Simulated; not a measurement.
**Structure search for Al4VN2**

Level of theory: DFT PBE, scalar-relativistic, plane waves, PAW. All cells share a 420 eV cutoff and Γ-centred k meshes spaced at most about 0.3 Å⁻¹ (about 0.25 or finer for metals, 2π included). No spin polarisation.

Energies over the elements count from the elements' standard structures at the same level (N₂ as a molecule), with no fitted energy shifts.

All energies are static (0 K, no zero-point motion). Larger cells and other orderings weren't all tried, so the list isn't exhaustive. A magnetic state wasn't ruled out in cells without spin, among them P-3m1 at 13.4 Å³/atom, R-3m, P-3m1 at 12.1 Å³/atom, I4/mmm.

Invented guesses were relaxed alike, and ends that match in structure were merged. ΔE counts from the first row. Coordination counts Al or V atoms around N (for each partner element, those within 1.25 times its shortest distance or 1.15 times the sum of covalent radii, where it is the nearest in units of that sum or under 1.3). The ends were matched against large subsets of the Crystallography Open Database and the Materials Project, so a missing match doesn't prove that a structure is unreported.

```
#                                        reached from  type and space group  atoms  Å³/atom  coordination  ΔE (meV/atom)  gap on mesh (eV)  in databases
1                 a cell proposed by chemical analogy       P-3m1 (No. 164)      7     13.4           N 4              0              0.00      no match
2  a relaxed cell, shaken at random and relaxed again        R-3m (No. 166)      7     11.9           N 6             18              0.00      no match
3                 a cell proposed by chemical analogy       P-3m1 (No. 164)      7     12.1           N 6             74              0.00      no match
4                 a cell proposed by chemical analogy      I4/mmm (No. 139)      7     11.8           N 6            171              0.00      no match
```

The lowest: Space group P-3m1 (No. 164), trigonal, a = 3.000 Å, c = 12.078 Å. Al on its first site is surrounded by 3 N at 1.88 Å and 12 Al at 3.00–3.29 Å; around Al on its second site lie 1 N at 1.89 Å, 3 V at 2.66 Å and 9 Al at 3.00–3.14 Å; V has 6 Al at 2.66 Å and 6 V at 3.00 Å; N has 4 Al at 1.88–1.89 Å. Its energy over the elements is −0.52 eV/atom. It lies below the elements, which doesn't yet make it stable against other compounds or structures. An observed structure of this formula, if there is one, may be missing.

```cif
data_structure
_symmetry_space_group_name_H-M 'P-3m1'
_symmetry_Int_Tables_number 164
_cell_length_a 3.0000
_cell_length_b 3.0000
_cell_length_c 12.0777
_cell_angle_alpha 90.000
_cell_angle_beta 90.000
_cell_angle_gamma 120.000
_cell_volume 94.13
loop_
_atom_site_label
_atom_site_type_symbol
_atom_site_symmetry_multiplicity
_atom_site_Wyckoff_symbol
_atom_site_fract_x
_atom_site_fract_y
_atom_site_fract_z
_atom_site_occupancy
Al1 Al 2 d 0.66667 0.33333 0.38422 1
Al2 Al 2 d 0.33333 0.66667 0.16690 1
V1 V 1 a 0.00000 0.00000 0.00000 1
N1 N 2 d 0.33333 0.66667 0.32313 1
```

The second: Space group R-3m (No. 166), trigonal, a = 2.876 Å, c = 35.011 Å. Around Al on its first site lie 3 N at 1.98 Å, 9 Al at 2.82–2.88 Å and 3 V at 2.93 Å; Al on its second site has 12 Al at 2.82–2.88 Å; V has 6 N at 2.13 Å, 6 V at 2.88 Å and 6 Al at 2.93 Å; around N lie 3 Al at 1.98 Å and 3 V at 2.13 Å. Counting Al or V atoms around N, the first has N 4 and the second has N 6. Cells relaxed within their symmetry can be saddle points.

```cif
data_structure
_symmetry_space_group_name_H-M 'R-3m:H'
_symmetry_Int_Tables_number 166
_cell_length_a 2.8757
_cell_length_b 2.8757
_cell_length_c 35.0110
_cell_angle_alpha 90.000
_cell_angle_beta 90.000
_cell_angle_gamma 120.000
_cell_volume 250.74
loop_
_atom_site_label
_atom_site_type_symbol
_atom_site_symmetry_multiplicity
_atom_site_Wyckoff_symbol
_atom_site_fract_x
_atom_site_fract_y
_atom_site_fract_z
_atom_site_occupancy
Al1 Al 6 c 0.00000 0.00000 0.90221 1
Al2 Al 6 c 0.66667 0.33333 0.96747 1
V1 V 3 b 0.66667 0.33333 0.83333 1
N1 N 6 c 0.00000 0.00000 0.79505 1
```

Some candidate types were left out of the draw beforehand, so a known form may be missing.
